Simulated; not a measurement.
Relaxed sheet of GdTeCl:

```xyz
3
Lattice="4.0706 0.0000 0.0000 -2.0353 3.5252 0.0000 0.0000 0.0000 32.0000" Properties=species:S:1:pos:R:3 pbc="T T F"
Gd    0.0000    0.0000   15.9590
Te    0.0000    2.3502   17.8155
Cl    0.0000    2.3502   14.2255
```

Level of theory: DFT PBE+U+D3(BJ), scalar-relativistic, plane waves, PAW. Plane waves to 420 eV, a k mesh through Γ of 9×9×1 on the computed 3-atom cell and Gaussian smearing (0.02 eV); U_eff Gd 6.00 eV on the f shells (Löwdin-orthogonalised atomic orbitals); collinear spin with starting moments 7.7 0.0 0.0 μB. The sheet is isolated along c (Coulomb cut-off).

Atoms relax at each strain; gaps are the least on the k mesh and, where one was run, the band path; stress is positive in compression. Unstrained, the thickness is 3.590 Å; its gap was read on the k mesh alone and doesn't compare with the rows, so it is left out.

Q: How does it respond to strain along x (y held)?

A: 
```tsv
strain (%)	ΔE (meV/cell)	σxx (N/m)	σyy (N/m)	gap	thickness (Å)
-2	7.1	0.83	0.31	0.80 eV	3.611
+2	6.9	-0.75	-0.32	1.06 eV	3.569
+5	39.6	-1.65	-0.80	1.10 eV	3.542
```

The state reached may not be the lowest one. Spin-orbit coupling is left out, which matters for the bands of heavy elements. The sheet is a generated trial structure of the 1H type, which may not exist.

The stresses at ±2 % give C11 = 39 N/m along the strain and C12 = 16 N/m across it. The energy's curvature, (ΔE₊ + ΔE₋)/(ε²·A) with A = 14.35 Å², gives 39 N/m for C11.

Wall time of the runs with 3 atoms in the input, where recorded: PBE+U+D3(BJ) cell relaxation, 30 s; PBE+U+D3(BJ) relaxation (3 runs), 99 s to 2.5 min each. They ran on 4 threads of Arm Neoverse V2. Launch command: `dft run input.yaml --threads 4 --pin off --max-ram 10240MiB --backend cpu --events-out ev --progress --plain --runs-dir out`. Each time covers all that its run computed. The hosts were shared with other jobs. The program was a development build.
